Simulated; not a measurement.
Level of theory: DFT PBE, scalar-relativistic, plane waves, PAW. Settings: cutoff 420 eV, Γ-centred meshes spaced at most about 0.3 Å⁻¹, and about 0.25 Å⁻¹ or finer for metals (2π included), Gaussian smearing. Spin is collinear in cells that carry moments; the others ran without spin or lost their moments.

These are static total energies at zero pressure.

Two forms of CaRu2O4 were relaxed alike.

A. (no moments)

```
Ca Ru O
1.0
     4.60295    0.00000    0.00000
     0.00000    3.21628    0.00000
    -0.05413    0.00000    5.73659
Ca Ru O
1 2 4
Direct
  0.00000 0.00000 0.50000
  0.00000 0.00000 0.00000
  0.50000 0.50000 0.00000
  0.13072 0.50000 0.78798
  0.86928 0.50000 0.21202
  0.63392 0.00000 0.79202
  0.36608 0.00000 0.20798
```

B. (parallel moments up to 0.6 μB)

```
Ca Ru O
1.0
     1.59193   -4.92710    0.00000
     1.59193    4.92710    0.00000
     0.00000    0.00000   10.03914
Ca Ru O
2 4 8
Direct
  0.38013 0.61987 0.25000
  0.61987 0.38013 0.75000
  0.13198 0.86802 0.42954
  0.13198 0.86802 0.07046
  0.86802 0.13198 0.92954
  0.86802 0.13198 0.57046
  0.04508 0.95492 0.25000
  0.95492 0.04508 0.75000
  0.75865 0.24135 0.39141
  0.75865 0.24135 0.10859
  0.24135 0.75865 0.89141
  0.24135 0.75865 0.60859
  0.50000 0.50000 0.00000
  0.50000 0.50000 0.50000
```

Question: Which form is favoured at zero pressure, and by what margin per atom?

Answer: A is lower, by 20 meV/atom. A has space group P2/m (No. 10), 12.1 Å³/atom and no gap on its mesh; B has space group Cmcm (No. 63), 11.2 Å³/atom and no gap. Counting O atoms around Ca and Ru (those within 1.25 times the shortest such distance or 1.15 times the sum of covalent radii, 1.27 where that leaves under three; a plus sign parts nearer from farther groups), A has Ca 6, Ru 6 and B has Ca 6+2, Ru 6. Their magnetic states differ too. The lower one is the more open, so pressure narrows the difference. In A, around Ca lie 6 O at 2.38–2.39 Å and 2 Ru at 2.87 Å; around Ru on its first site lie 6 O at 2.06–2.11 Å, 4 Ru at 2.81 Å and 2 Ca at 2.87 Å; O on its first site is surrounded by 3 Ru at 2.08–2.11 Å and 2 Ca at 2.38 Å; 2 more sites not described. In B, Ca has 2 O at 2.28 Å, 4 O at 2.45 Å, 2 O at 2.77 Å, 2 Ru at 3.04 Å, 2 Ca at 3.18 Å, 1 O at 3.30 Å and 8 Ru at 3.46–3.59 Å; around Ru lie 6 O at 2.00–2.17 Å, 1 Ru at 2.96 Å, 1 Ca at 3.04 Å, 4 Ru at 3.15–3.18 Å, 4 Ca at 3.46–3.59 Å and 1 Ru at 3.60 Å; O on a site of symmetry m2m has 2 Ru at 2.00 Å and 2 Ca at 2.28 Å; 2 more sites not described. Both come from invented guesses. The lowest form computed isn't among them: it has space group P2_1 (No. 4), 12.5 Å³/atom and lies 69 meV/atom below the best shown.

The k mesh leaves some 4 meV/atom of noise in the energy of each metallic cell. A magnetic state wasn't ruled out in cells without spin, among them P2/m. The magnetic state reached may not be the lowest. Cells relaxed within their symmetry can be saddle points. Some candidate types were left out of the draw beforehand, so a known form may be missing.
